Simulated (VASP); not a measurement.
# Native point defects of SrCl2, part 2 of 17

Which native defect is cheapest in SrCl2, and how does that change with the growth condition? The start is a cell from a database of measured crystal structures.

VASP 6.6.1, plane waves and PAW; the level of theory is named at each step.

So far. Step 2 (The host at zero pressure): The run ended after 3 ionic steps, 0.009 eV below its first step, once forces and stress met EDIFFG = -0.02. The relaxed cell has a = 7.049 Å (conventional setting).

## Step 3: The host's dielectric tensor, for the charge correction

Level of this step: PBE; plane waves and PAW (Sr_sv, Cl) (VASP).

Charged cells interact with their images through the host's screening, so the correction needs its dielectric constant.

INCAR

```
SYSTEM = SrCl2
PREC = Accurate
ENCUT = 300
EDIFF = 1E-08
NELM = 120
ISMEAR = 0
SIGMA = 0.05
LREAL = .FALSE.
ALGO = Normal
GGA = PE
NBANDS = 18
LWAVE = .FALSE.
LCHARG = .FALSE.
KPAR = 8
LEPSILON = .TRUE.
IBRION = 8
NSW = 1
```

POSCAR

```
SrCl2
1.0
    0.0000000000      3.5243395536      3.5243395536
    3.5243395536      0.0000000000      3.5243395536
    3.5243395536      3.5243395536      0.0000000000
Sr Cl
1 2
Direct
    0.0000000000      0.0000000000      0.0000000000
    0.7500000000      0.7500000000      0.7500000000
    0.2500000000      0.2500000000      0.2500000000
```

KPOINTS

```
Automatic mesh
0
Gamma
6 6 6
0 0 0
```

PAW data sets: Sr_sv and Cl (PBE family, release 64).

Launch:

```
$ mpirun -np 8 vasp_std
```

The program printed:

```text
[banner, memory and clock lines left out]
running    8 mpi-ranks, on    1 nodes
 distrk:  each k-point on    1 cores,    8 groups
 distr:  one band on    1 cores,    1 groups

 POSCAR found type information on POSCAR SrCl
 POSCAR found :  2 types and       3 ions
 [... a notice as in an earlier step ...]

 LDA part: xc-table for (Slater+PW92), standard interpolation
 POSCAR, INCAR and KPOINTS ok, starting setup
 FFT: planning ... GRIDC
 FFT: planning ... GRID_SOFT
 FFT: planning ... GRID
 WAVECAR not read
 entering main loop
       N       E                     dE             d eps       ncg     rms          rms(c)
DAV:   1     0.105433596570E+03    0.10543E+03   -0.86879E+03   584   0.779E+02
DAV:   2    -0.679609051684E+01   -0.11223E+03   -0.10930E+03   746   0.190E+02
DAV:   3    -0.129049838565E+02   -0.61089E+01   -0.60958E+01   792   0.456E+01
DAV:   4    -0.130768406354E+02   -0.17186E+00   -0.17175E+00   982   0.665E+00
DAV:   5    -0.130785291764E+02   -0.16885E-02   -0.16880E-02   832   0.583E-01    0.122E+01
DAV:   6    -0.127704382663E+02    0.30809E+00   -0.68836E-01   674   0.454E+00    0.793E+00
DAV:   7    -0.127785706679E+02   -0.81324E-02   -0.37791E-01   792   0.358E+00    0.212E+00
DAV:   8    -0.127857171937E+02   -0.71465E-02   -0.56751E-02   710   0.127E+00    0.342E-01
DAV:   9    -0.127871267401E+02   -0.14095E-02   -0.22955E-03   838   0.275E-01    0.119E-01
DAV:  10    -0.127883329959E+02   -0.12063E-02   -0.87591E-04   652   0.167E-01    0.295E-02
DAV:  11    -0.127884497584E+02   -0.11676E-03   -0.91601E-05   762   0.517E-02    0.401E-02
DAV:  12    -0.127884644014E+02   -0.14643E-04   -0.12392E-05   694   0.179E-02    0.679E-03
DAV:  13    -0.127884679504E+02   -0.35491E-05   -0.50511E-06   748   0.113E-02    0.349E-03
DAV:  14    -0.127884678194E+02    0.13107E-06   -0.60919E-07   700   0.445E-03    0.207E-03
DAV:  15    -0.127884678797E+02   -0.60306E-07   -0.24811E-08   758   0.950E-04    0.108E-03
DAV:  16    -0.127884679057E+02   -0.26083E-07   -0.28704E-09   564   0.394E-04    0.198E-04
DAV:  17    -0.127884679202E+02   -0.14457E-07   -0.64021E-10   456   0.177E-04    0.142E-04
DAV:  18    -0.127884679193E+02    0.92700E-09   -0.16124E-10   408   0.734E-05
   1 F= -.12788468E+02 E0= -.12788468E+02  d E =-.168037E-18
 Linear response reoptimize wavefunctions to high precision
DAV:   1    -0.127884679192E+02    0.31378E-10   -0.31589E-11   418   0.314E-05
 Linear response G [H, r] |phi>, progress :
  Direction:   1
       N       E                     dE             d eps       ncg     rms
RMM:   1    -0.885726410600E+02   -0.88573E+02    0.44012E+02  1186   0.108E+02
RMM:   2    -0.848717497148E+02    0.37009E+01   -0.11530E+01  1110   0.200E+01
RMM:   3    -0.853198018910E+02   -0.44805E+00   -0.25040E+00  1270   0.625E+00
RMM:   4    -0.854062821197E+02   -0.86480E-01   -0.48494E-01  1310   0.251E+00
RMM:   5    -0.854243114291E+02   -0.18029E-01   -0.94900E-02  1341   0.106E+00
RMM:   6    -0.854272803571E+02   -0.29689E-02   -0.19406E-02  1331   0.417E-01
RMM:   7    -0.854274492941E+02   -0.16894E-03   -0.68610E-03  1400   0.193E-01
RMM:   8    -0.854283474082E+02   -0.89811E-03    0.23503E-02  1390   0.885E-02
RMM:   9    -0.854285265389E+02   -0.17913E-03   -0.10376E-02  1380   0.405E-02
RMM:  10    -0.854283620032E+02    0.16454E-03    0.63504E-03  1370   0.208E-02
RMM:  11    -0.854283467795E+02    0.15224E-04   -0.40984E-03  1336   0.104E-02
RMM:  12    -0.854283712426E+02   -0.24463E-04    0.11818E-03  1311   0.612E-03
RMM:  13    -0.854283492684E+02    0.21974E-04   -0.14872E-03  1312   0.399E-03
RMM:  14    -0.854283616481E+02   -0.12380E-04    0.79496E-04  1267   0.289E-03
RMM:  15    -0.854283587338E+02    0.29143E-05    0.84799E-04  1238   0.243E-03
RMM:  16    -0.854283619992E+02   -0.32654E-05    0.79058E-04  1210   0.220E-03
RMM:  17    -0.854283609826E+02    0.10167E-05    0.82414E-04  1144   0.207E-03
RMM:  18    -0.854283620172E+02   -0.10346E-05    0.87916E-04  1100   0.201E-03
RMM:  19    -0.854283614632E+02    0.55404E-06    0.85540E-04  1058   0.199E-03
RMM:  20    -0.854283614753E+02   -0.12148E-07    0.90098E-04  1039   0.197E-03
 Linear response G [H, r] |phi>, progress :
  Direction:   2
       N       E                     dE             d eps       ncg     rms
RMM:   1    -0.869210286167E+02   -0.86921E+02    0.44874E+02  1197   0.107E+02
RMM:   2    -0.826020368078E+02    0.43190E+01   -0.11770E+01  1116   0.194E+01
RMM:   3    -0.829978802279E+02   -0.39584E+00   -0.26554E+00  1273   0.605E+00
RMM:   4    -0.830733346874E+02   -0.75454E-01   -0.55395E-01  1308   0.246E+00
RMM:   5    -0.830883609558E+02   -0.15026E-01   -0.11626E-01  1339   0.107E+00
RMM:   6    -0.830909468626E+02   -0.25859E-02   -0.25529E-02  1335   0.428E-01
RMM:   7    -0.830923831441E+02   -0.14363E-02   -0.23979E-02  1401   0.204E-01
RMM:   8    -0.830918126258E+02    0.57052E-03   -0.11718E-02  1406   0.983E-02
RMM:   9    -0.830919871763E+02   -0.17455E-03    0.14798E-03  1380   0.452E-02
RMM:  10    -0.830920730756E+02   -0.85899E-04    0.28408E-03  1351   0.222E-02
RMM:  11    -0.830920651914E+02    0.78841E-05   -0.72375E-04  1334   0.112E-02
RMM:  12    -0.830920656625E+02   -0.47111E-06    0.74513E-04  1306   0.657E-03
RMM:  13    -0.830920816860E+02   -0.16023E-04    0.66814E-05  1287   0.427E-03
RMM:  14    -0.830920824015E+02   -0.71550E-06    0.24832E-04  1261   0.313E-03
RMM:  15    -0.830920863946E+02   -0.39931E-05    0.28676E-04  1222   0.249E-03
RMM:  16    -0.830920864032E+02   -0.86036E-08    0.20963E-04  1190   0.217E-03
RMM:  17    -0.830920871867E+02   -0.78351E-06    0.18552E-04  1123   0.200E-03
RMM:  18    -0.830920869247E+02    0.26197E-06    0.21522E-04  1078   0.191E-03
RMM:  19    -0.830920872107E+02   -0.28601E-06    0.21449E-04  1044   0.186E-03
RMM:  20    -0.830920872288E+02   -0.18014E-07    0.16468E-04  1034   0.183E-03
 Linear response G [H, r] |phi>, progress :
  Direction:   3
       N       E                     dE             d eps       ncg     rms
RMM:   1    -0.842131301580E+02   -0.84213E+02    0.47900E+02  1150   0.106E+02
RMM:   2    -0.846883084071E+02   -0.47518E+00   -0.87885E+00  1049   0.179E+01
RMM:   3    -0.850489865077E+02   -0.36068E+00   -0.18541E+00  1226   0.521E+00
RMM:   4    -0.851086721834E+02   -0.59686E-01   -0.29770E-01  1224   0.201E+00
RMM:   5    -0.851216967701E+02   -0.13025E-01   -0.69079E-02  1291   0.892E-01
RMM:   6    -0.851243872268E+02   -0.26905E-02   -0.19160E-02  1302   0.370E-01
RMM:   7    -0.851252863933E+02   -0.89917E-03   -0.60992E-03  1350   0.188E-01
RMM:   8    -0.851255765962E+02   -0.29020E-03    0.45623E-03  1286   0.888E-02
[...]
RMM:  14    -0.507060660971E+00   -0.17583E-06   -0.25452E-07  2439   0.353E-04    0.307E-05
RMM:  15    -0.507060763306E+00   -0.10234E-06   -0.14412E-07  2128   0.197E-04    0.137E-05
RMM:  16    -0.507060755212E+00    0.80945E-08    0.30565E-07  1874   0.149E-04    0.367E-06
 change of polarisation eV/A/(eV/A) component  1 :     0.908     0.006     0.004
 dielectric tensor                  component  1 :     2.876     0.013     0.008
 Linear response to external field, progress :
  Direction:   2
       N       E                     dE             d eps       ncg     rms          rms(c)
RMM:   1    -0.498220030201E+00   -0.49822E+00   -0.13719E+00  2260   0.370E+00
RMM:   2    -0.521945917155E+00   -0.23726E-01   -0.51140E-02  2239   0.893E-01    0.175E+00
RMM:   3    -0.468360109078E+00    0.53586E-01   -0.12301E-01  1989   0.153E+00    0.899E-01
RMM:   4    -0.483709482071E+00   -0.15349E-01   -0.64127E-02  2112   0.114E+00    0.349E-01
RMM:   5    -0.505080533581E+00   -0.21371E-01   -0.39968E-03  2141   0.392E-01    0.494E-02
RMM:   6    -0.505463194714E+00   -0.38266E-03   -0.10027E-03  2367   0.126E-01    0.324E-02
RMM:   7    -0.506743528538E+00   -0.12803E-02   -0.18212E-04  2272   0.596E-02    0.121E-02
RMM:   8    -0.506985593392E+00   -0.24206E-03   -0.39409E-05  2433   0.247E-02    0.498E-03
RMM:   9    -0.507079350018E+00   -0.93757E-04   -0.79551E-05  2417   0.102E-02    0.242E-03
RMM:  10    -0.507070846297E+00    0.85037E-05   -0.40262E-06  2422   0.561E-03    0.156E-03
RMM:  11    -0.507060147172E+00    0.10699E-04   -0.93558E-06  2445   0.342E-03    0.350E-04
RMM:  12    -0.507059140152E+00    0.10070E-05   -0.24473E-06  2587   0.140E-03    0.361E-04
RMM:  13    -0.507059395297E+00   -0.25515E-06   -0.45961E-06  2498   0.607E-04    0.281E-04
RMM:  14    -0.507059493903E+00   -0.98606E-07   -0.83995E-07  2463   0.388E-04    0.554E-05
RMM:  15    -0.507059647348E+00   -0.15345E-06   -0.89863E-07  2236   0.214E-04    0.420E-05
RMM:  16    -0.507059611928E+00    0.35420E-07   -0.34699E-07  1888   0.153E-04    0.155E-05
RMM:  17    -0.507059468572E+00    0.14336E-06   -0.49414E-07  1787   0.141E-04    0.166E-05
RMM:  18    -0.507059543786E+00   -0.75214E-07   -0.30699E-07  1422   0.130E-04    0.527E-06
 change of polarisation eV/A/(eV/A) component  2 :     0.004     0.908    -0.006
 dielectric tensor                  component  2 :     0.008     2.876    -0.013
 Linear response to external field, progress :
  Direction:   3
       N       E                     dE             d eps       ncg     rms          rms(c)
RMM:   1    -0.498233597438E+00   -0.49823E+00   -0.13720E+00  2260   0.370E+00
RMM:   2    -0.521946841074E+00   -0.23713E-01   -0.51150E-02  2237   0.893E-01    0.175E+00
RMM:   3    -0.468360278301E+00    0.53587E-01   -0.12301E-01  1989   0.153E+00    0.899E-01
RMM:   4    -0.483709729191E+00   -0.15349E-01   -0.64132E-02  2112   0.114E+00    0.349E-01
RMM:   5    -0.505080225645E+00   -0.21370E-01   -0.39955E-03  2141   0.392E-01    0.494E-02
RMM:   6    -0.505462853918E+00   -0.38263E-03   -0.10046E-03  2368   0.126E-01    0.324E-02
RMM:   7    -0.506741984386E+00   -0.12791E-02   -0.17862E-04  2267   0.595E-02    0.121E-02
RMM:   8    -0.506985529852E+00   -0.24355E-03   -0.66633E-05  2431   0.247E-02    0.497E-03
RMM:   9    -0.507079407895E+00   -0.93878E-04   -0.32254E-05  2421   0.102E-02    0.242E-03
RMM:  10    -0.507071163534E+00    0.82444E-05   -0.72265E-06  2421   0.563E-03    0.158E-03
RMM:  11    -0.507060185858E+00    0.10978E-04   -0.40071E-06  2435   0.343E-03    0.348E-04
RMM:  12    -0.507059299088E+00    0.88677E-06   -0.33430E-06  2581   0.141E-03    0.353E-04
RMM:  13    -0.507059434392E+00   -0.13530E-06   -0.21555E-06  2493   0.611E-04    0.282E-04
RMM:  14    -0.507059443973E+00   -0.95816E-08   -0.48406E-07  2456   0.398E-04    0.491E-05
RMM:  15    -0.507059694472E+00   -0.25050E-06   -0.59372E-07  2225   0.219E-04    0.477E-05
RMM:  16    -0.507059642116E+00    0.52355E-07   -0.31867E-07  1896   0.160E-04    0.146E-05
RMM:  17    -0.507059489084E+00    0.15303E-06   -0.33280E-07  1762   0.146E-04    0.221E-05
RMM:  18    -0.507059566388E+00   -0.77305E-07   -0.27066E-07  1439   0.136E-04    0.697E-06
 change of polarisation eV/A/(eV/A) component  3 :     0.002    -0.002     0.908
 dielectric tensor                  component  3 :     0.003    -0.003     2.876
 Linear response DOF=           2
 Linear response progress:
  Degree of freedom:   1/  2
       N       E                     dE             d eps       ncg     rms          rms(c)
RMM:   1    -0.296684527646E+00   -0.29668E+00    0.37958E-01  1759   0.331E+00
RMM:   2    -0.299354391326E+00   -0.26699E-02   -0.29168E-02  1859   0.757E-01    0.225E-01
RMM:   3    -0.300494077970E+00   -0.11397E-02   -0.35980E-03  2223   0.273E-01    0.162E-01
RMM:   4    -0.300780065815E+00   -0.28599E-03   -0.58506E-04  2241   0.126E-01    0.513E-02
RMM:   5    -0.301054043067E+00   -0.27398E-03   -0.77059E-05  2258   0.437E-02    0.174E-02
RMM:   6    -0.301135953190E+00   -0.81910E-04   -0.13122E-05  2368   0.184E-02    0.702E-03
RMM:   7    -0.301123865424E+00    0.12088E-04   -0.31453E-06  2357   0.817E-03    0.150E-03
RMM:   8    -0.301114421131E+00    0.94443E-05   -0.62920E-07  2412   0.396E-03    0.678E-04
RMM:   9    -0.301111252807E+00    0.31683E-05   -0.38393E-07  2494   0.152E-03    0.486E-04
RMM:  10    -0.301110254383E+00    0.99842E-06    0.19262E-07  2593   0.754E-04    0.398E-04
RMM:  11    -0.301111312642E+00   -0.10583E-05    0.19449E-07  2555   0.325E-04    0.156E-04
RMM:  12    -0.301110604371E+00    0.70827E-06   -0.14283E-07  2627   0.189E-04    0.837E-05
RMM:  13    -0.301110385674E+00    0.21870E-06    0.41885E-09  2680   0.108E-04    0.414E-05
RMM:  14    -0.301110244801E+00    0.14087E-06   -0.27237E-08  2672   0.684E-05    0.172E-05
RMM:  15    -0.301110136585E+00    0.10822E-06   -0.22674E-08  2719   0.517E-05    0.577E-06
RMM:  16    -0.301110122964E+00    0.13621E-07   -0.29794E-09  2705   0.434E-05    0.194E-06
RMM:  17    -0.301110112407E+00    0.10557E-07   -0.73071E-09  2515   0.393E-05    0.707E-07
RMM:  18    -0.301110109934E+00    0.24737E-08   -0.85864E-09  2321   0.378E-05    0.377E-07
 first order change of Fermi-energy   0.37294E-02
 force on displaced ion       1 direction 1 :  -2.281   0.000   0.000
 Born effective charge ion    1 direction 1 :   2.500   0.000   0.000
 Linear response progress:
  Degree of freedom:   2/  2
       N       E                     dE             d eps       ncg     rms          rms(c)
RMM:   1    -0.202408461010E+00   -0.20241E+00   -0.10411E-02  3653   0.236E+00
RMM:   2    -0.200124617483E+00    0.22838E-02   -0.52879E-03  2852   0.358E-01    0.151E-01
RMM:   3    -0.200694030142E+00   -0.56941E-03   -0.27088E-04  3103   0.812E-02    0.882E-02
RMM:   4    -0.201375930884E+00   -0.68190E-03   -0.19023E-04  3079   0.590E-02    0.171E-02
RMM:   5    -0.201248544783E+00    0.12739E-03   -0.27476E-05  3405   0.216E-02    0.735E-03
RMM:   6    -0.201265199013E+00   -0.16654E-04   -0.40886E-06  3740   0.842E-03    0.268E-03
RMM:   7    -0.201294338931E+00   -0.29140E-04   -0.14624E-06  3669   0.411E-03    0.154E-03
RMM:   8    -0.201290127994E+00    0.42109E-05    0.60614E-06  3760   0.189E-03    0.208E-04
RMM:   9    -0.201291835126E+00   -0.17071E-05   -0.17806E-06  4069   0.770E-04    0.109E-04
RMM:  10    -0.201291533183E+00    0.30194E-06    0.59386E-06  4134   0.353E-04    0.457E-05
RMM:  11    -0.201291436119E+00    0.97064E-07   -0.16069E-06  4166   0.182E-04    0.355E-05
RMM:  12    -0.201291339094E+00    0.97025E-07    0.58019E-07  4176   0.109E-04    0.144E-05
RMM:  13    -0.201291314895E+00    0.24199E-07   -0.54143E-07  4304   0.763E-05    0.127E-05
RMM:  14    -0.201291329352E+00   -0.14457E-07   -0.35614E-08  4206   0.632E-05    0.277E-06
RMM:  15    -0.201291325624E+00    0.37277E-08   -0.62265E-08  4244   0.576E-05    0.182E-06
 first order change of Fermi-energy  -0.60552E-03
 force on displaced ion       2 direction 1 :  -2.485  -0.000  -0.000
 Born effective charge ion    2 direction 1 :  -1.240   0.000   0.000
 Born effective charges drift removed
 Linear response finished
```

It took 64 s on 8 MPI ranks of Intel Xeon Platinum 8488C (Sapphire Rapids), shared host; peak memory 2.2 GiB; 6.6 min of CPU time.

[end of part 2 of 17]

[Lines on the potential files, build, host, timing and source positions are cut from VASP's logs without a mark.]

[Logs are printed without paths, hosts, clocks, repeated set-up lines and the standing remarks that a program may print on its own settings, such as how far it seeks lower states.]

[Hosts, paths, dates, database ids (printed as entryN), source tags and the programs' standing remarks are cut or masked in the printed files.]

[In band tables of VASP the shares of atoms and orbitals are scaled to a sum of 1 inside the atoms' spheres.]

[Runs that stopped without an error message from VASP are left out.]
